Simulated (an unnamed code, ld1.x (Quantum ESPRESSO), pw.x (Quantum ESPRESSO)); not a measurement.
Li: does the ultrasoft potential hold in the solid?

Li (Z = 3), ultrasoft, made with ld1.x (Quantum ESPRESSO) 7.5 (PBE, scalar-relativistic). Core [He], reference 2s0.5 2p0.5. Waves: 2s (bound): rcut 2.70, rcutus 3.00 bohr; 2s channel at 1.35 Ry: rcut 2.70, rcutus 3.00 bohr; 2p (bound): rcut 3.50, rcutus 5.64 bohr; 2p channel at 0.85 Ry: rcut 3.50, rcutus 5.64 bohr; 3d channel at 0.15 Ry: rcut 3.70, rcutus 4.65 bohr; 3d channel at 2.75 Ry: rcut 3.70, rcutus 4.65 bohr. Local part: all-electron potential smoothed inside 2.60 bohr (lloc = -1). Core correction: Bessel-smoothed model core inside 2.15 bohr. Augmentation charge: PSQ, inside the norm-conserving radii.

Crystal test: fcc Li in pw.x 7.5, no spin, 13³ k-points, Fermi–Dirac smearing 0.01 Ry, cutoffs 40/320 Ry. The reference is all-electron LAPW (unnamed code) with the same functional, mesh and smearing; V0 and B0 come from Birch–Murnaghan fits to the pressures at five volumes. Errors are pseudo minus all-electron; Δ is the rms difference of the E(V) curves that follow from these fits, minima aligned, over ±6 % about the mean V0. Mesh and smearing are coarse, so the numbers serve the comparison and aren't converged zero-temperature values; the lattice is a test structure that the element need not adopt.

All-electron: a0 = 4.329 Å (V0 = 20.28 Å³/atom), B0 = 13.7 GPa.

Q: How far does the potential miss the all-electron equation of state?

A: mean pressure error (GPa): +1.80. The pressure does not cross zero within the volumes sampled, so no fit is given. The largest radius (5.64 bohr) exceeds half the bond length (2.90 bohr), so the spheres overlap, which is one possible source of error among others. This is a poor potential for the solid. The atomic tests give no hint of an error of this size, and its cause was not traced.

| V (Å³/atom) | P all-electron (GPa) | P pseudo (GPa) |
| --- | --- | --- |
| 19.331 | 0.71 | 2.95 |
| 19.839 | 0.31 | 2.31 |
| 20.348 | -0.05 | 1.73 |
| 20.857 | -0.37 | 1.21 |
| 21.365 | -0.66 | 0.74 |

Q: At the middle volume, how do free energy and pressure move when the wave cutoff is lowered (ecutrho held at 320 Ry)?

A:

| cutoff (Ry) | shift of F (meV/atom) | shift of P (GPa) |
| --- | --- | --- |
| 18 | +0.4 | -0.01 |
| 24 | +0.2 | -0.00 |
| 32 | +0.0 | -0.00 |

The run at the middle volume (84 k-points, 7 iterations) took about 6.5 s on one core of a shared host (Neoverse-V1, 32 threads, 247 GiB, load 11).
